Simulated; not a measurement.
Computed with DFT PBE, scalar-relativistic, plane waves, PAW. The screen uses 420 eV, coarse Γ-centred meshes (up to 0.6 Å⁻¹ on the start cell), Gaussian smearing of 0.2 eV, tolerances of 0.08 eV/Å and 0.8 GPa and 16 steps at most, with the symmetry of each start kept. No spin polarisation. Energies are free energies per atom, good to about 0.1 eV/atom between metallic cells, end volumes are rough, and groups of ends are read at 0.1 Å.

Two unrelaxed guesses for CsCd2:

A.

```
Cs Cd
1.0
     4.11328    0.00000    0.00000
     0.00000    4.11328    0.00000
     0.00000    0.00000   12.15071
Cs Cd
2 4
Direct
  0.00000 0.00000 0.00000
  0.50000 0.50000 0.50000
  0.50000 0.00000 0.12314
  0.00000 0.50000 0.37686
  0.00000 0.50000 0.87686
  0.50000 0.00000 0.62314
```

B.

```
Cs Cd
1.0
     5.12970    0.00000    0.00000
     0.00000    5.12970    0.00000
     0.00000    0.00000    9.33257
Cs Cd
2 4
Direct
  0.00000 0.50000 0.07373
  0.50000 0.00000 0.57373
  0.72224 0.50000 0.85829
  0.27776 0.50000 0.85829
  0.50000 0.72224 0.35829
  0.50000 0.27776 0.35829
```

Question: Which is lower as given, and which after relaxing?

Answer: As given, B is lower by 0.62 eV/atom. Relaxed, A is lower by 0.24 eV/atom, so the order turns round. A goes from P4_2/nmc at 34.3 Å³/atom to I4/mmm at 42.4 Å³/atom and gains 2.46 eV/atom. B goes from P4_2mc at 40.9 Å³/atom to P4_2mc at 63.3 Å³/atom and gains 1.60 eV/atom. The closest pair in A goes from Cs–Cd at 2.54 Å to Cd–Cd at 3.08 Å. The closest pair in B goes from Cd–Cd at 2.28 Å to Cd–Cd at 2.70 Å. At the end: counting all near atoms (those within 1.25 times the shortest distance at each site), A has Cs 12, Cd 4 and B has Cs 6, Cd 2.

Timing: of two of the runs behind this (PBE cell relaxation; inputs of 6 atoms), the shorter took 3.4 min of wall time and the longer 4.4 min, on one thread of AMD EPYC (Zen 3). Launch command: `dft run input.yaml --threads 1 --pin off --max-ram 2560MiB --backend cpu --events-out ev --progress --plain --runs-dir out`. The hosts were shared, so the times are rough. The program was a development build.
